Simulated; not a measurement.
Level of theory: DFT PBE, scalar-relativistic, plane waves, PAW. Cutoff 420 eV, Γ-centred meshes of about 0.25 Å⁻¹ or finer for metals and 0.3 Å⁻¹ for insulators (2π included), Gaussian smearing. Collinear spin where magnetic atoms keep a moment.

These are static total energies at zero pressure.

Compare these two cells of LiFeCl4, each relaxed at this level.

A. (ferromagnetic moments up to 3.6 μB)

Space group R3m:H (No. 160). a = 7.404 Å, b = 7.404 Å, c = 10.457 Å, α = 90.00°, β = 90.00°, γ = 120.00°
```csv
atom,site,symmetry,x,y,z
Li,3a,3m,0.3333,0.6667,0.0903
Fe,3a,3m,0.3333,0.6667,0.7650
Cl,9b,.m,0.1588,0.8412,0.1875
Cl,3a,3m,0.3333,0.6667,0.5609
```

B. (ferromagnetic moments up to 2.6 μB)

Space group Cmmm (No. 65). a = 6.735 Å, b = 14.240 Å, c = 5.006 Å, α = 90.00°, β = 90.00°, γ = 90.00°
| atom | site | symmetry | x | y | z |
| --- | --- | --- | --- | --- | --- |
| Li | 2b | mmm | 0.5000 | 0.0000 | 0.0000 |
| Fe | 2a | mmm | 0.0000 | 0.0000 | 0.0000 |
| Cl | 8p | ..m | 0.2296 | 0.1095 | 0.0000 |

Problem. Which would you expect to be lower, and how large is the difference?

Solution. A is lower, by 105 meV/atom. A has space group R3m (No. 160), 27.6 Å³/atom and a gap of 1.25 eV on its mesh; B has space group Cmmm (No. 65), 40.0 Å³/atom and a gap of 0.22 eV. Counting Cl atoms around Fe and Li (those within 1.25 times the shortest such distance or 1.15 times the sum of covalent radii, 1.27 where that leaves under three), A has Li 3, Fe 4 and B has Li 4, Fe 4. Both come from trial cells of a structure search.

Weakly bound directions are ill-defined at this level, which has no dispersion term (R3m, Cmmm), and this can change margins and order among such cells. Kohn–Sham gaps at this level usually fall short of measured ones. No Hubbard U is applied to the 3d shell of Fe. Another magnetic order may lie lower. Small gaps are read on the mesh alone, and bands can cross between its points. With atoms moved at random, A came back. B had no clear such test and can be a saddle point.

Wall-clock times, where recorded: PBE cell relaxation (2 runs, 6 atoms), 44 to 70 s each on one thread; PBE phonon run, 2.7 min on 3 threads. They ran on AMD EPYC 9R45 (Zen 5). Launch command of the longest: `dft run input.yaml --threads 3 --pin off --max-ram 7680MiB --backend cpu --events-out ev --progress --plain --runs-dir out`. Each time covers all that its run computed. The hosts were shared, and the program was a development build.
